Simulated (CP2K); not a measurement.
**CuO in CP2K: the effect of dispersion**

Crystal: CuO.

```
Cu O
1.0
     2.55255    0.00000    0.00000
     0.00000    2.55255    0.00000
     0.00000    0.00000    2.55255
Cu O
1 1
Direct
  0.00000 0.00000 0.00000
  0.50000 0.50000 0.50000
```

Measurements of this composition are mostly on another form, of space group No. 15.

Alike in all runs:

- Program: CP2K 2026.2
- Task: single point
- Functional: r2SCAN
- Potentials or basis: POTENTIAL_UZH Cu GTH-SCAN-q11, O GTH-SCAN-q6; TZVP-MOLOPT-SCAN-GTH basis
- Density cutoff: 11565 eV
- k mesh: 10 × 10 × 10
- Occupations: fermi-dirac, width 0.05 eV
- Spin: no spin polarisation

```tsv
dispersion	pressure (GPa)
none	15.2
D3(BJ)	?
D4	13.4
rVV10	13.3
D3(BJ)+ATM	12.9
```

Problem. What does the run with dispersion D3(BJ) give?

Solution. Pressure 12.0 GPa.

Caveats: the basis of atomic orbitals isn't converged, which shifts pressures, moduli and gaps; an odd number of electrons without spin polarisation forces a metal; a magnetic or distorted state may lie lower; the run has no spin polarisation; pairwise dispersion overbinds metals, which lowers pressure and volume (some runs).

Cost: 5 timed runs behind this (inputs of 2 atoms) needed 2.9 to 3.8 min of wall time each (median 2.9 min), on 2 threads of Arm Neoverse V1. Of these: r2SCAN+D3(BJ) single point, 2.9 min; r2SCAN single point, 2.9 min; r2SCAN+D4 single point, 2.9 min. The times give a sense of scale, and aren't a controlled comparison. The hosts were shared, so the times are rough.
